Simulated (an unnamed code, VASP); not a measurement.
# One calculation of Ta, two programs

The input POSCAR:

```
Ta
1.0
    0.0000000000      2.7642669085      2.7642669085
    2.7642669085      0.0000000000      2.7642669085
    2.7642669085      2.7642669085      0.0000000000
Ta
2
Direct
    0.5000000000      0.5000000000      0.5000000000
    0.7500000000      0.7500000000      0.7500000000
```

The input INCAR.step1:

```
PREC = Accurate ; ENCUT = 600
ISMEAR = 0 ; SIGMA = 0.1
LREAL = F ; LASPH = T
NELM = 60 ; GGA = PE
ALGO = Normal ; EDIFF = 1E-4
LWAVE = T ; LCHARG = F
```

INCAR.step2

```
PREC = Accurate ; ENCUT = 600
EDIFF = 1E-6 ; ISMEAR = 0
SIGMA = 0.1 ; LREAL = F
LASPH = T ; NELM = 60
ALGO = Normal ; ISIF = 3
LWAVE = F ; LCHARG = F
METAGGA = R2SCAN ; LMIXTAU = T
IBRION = 2 ; NSW = 90
EDIFFG = -0.04 ; ISTART = 1
```

KPOINTS

```
regular mesh
0
Gamma
  6 6 6
```

Input for the unnamed code:

```yaml
crystal:
  lattice:
    - [0.0, 2.7642669085, 2.7642669085]
    - [2.7642669085, 0.0, 2.7642669085]
    - [2.7642669085, 2.7642669085, 0.0]
  atoms:
    - { symbol: Ta, position: [0.5, 0.5, 0.5] }
    - { symbol: Ta, position: [0.75, 0.75, 0.75] }
basis:
  ecutwfc: 500
kpoints:
  mp_grid: { grid: [6, 6, 6] }
hamiltonian:
  xc: r2scan
scf:
  occupations: { method: gaussian, width: 0.1 }
  lower_state_search: "off"
output:
  forces: true
  stress: true
  eigenvalues: true
relax:
  adjacent_minimum: "off"
  f_tol: 0.04
  max_steps: 70
  cell: { stress_tol: 0.4 }
```

Alike in both runs: task relaxation of cell and atoms; functional r2SCAN; k mesh 6 × 6 × 6; occupations gaussian, width 0.1 eV; no spin polarisation.

```csv
,VASP,unnamed code
version,VASP 6.6.1,unnamed code
potentials or method,"VASP PAW PBE potentials, release 64 (Ta_pv)","scalar-relativistic, plane waves, PAW"
plane-wave cutoff (eV),600,500
valence electrons in the cell,22,26
```

The unnamed code gave:

| Property | Result |
| --- | --- |
| gap on the k mesh at the Fermi level, each at its own relaxed structure (eV) | none |
| relaxed volume (Å³/atom) | 27.56 |
| relaxed cell length with the largest relative difference (Å) | 4.272 |
| energy change over the relaxation (meV/atom) | -502 |

**Question.** What did VASP give for the same quantities?

**Answer.** gap on the k mesh at the Fermi level, each at its own relaxed structure (eV): none; relaxed volume (Å³/atom): 27.79; relaxed cell length with the largest relative difference (Å): 4.283; energy change over the relaxation (meV/atom): -532.

A gap of «none» marks a metal or a gap that the smearing closes. The two sets of potentials don't hold the same shells in valence.

Caveats: the volume moved by over 15 % (VASP); the PAW data sets were made with another functional, which shifts forces and pressure a little (VASP). The runs have no spin-orbit coupling, so splittings on Ta are missing.
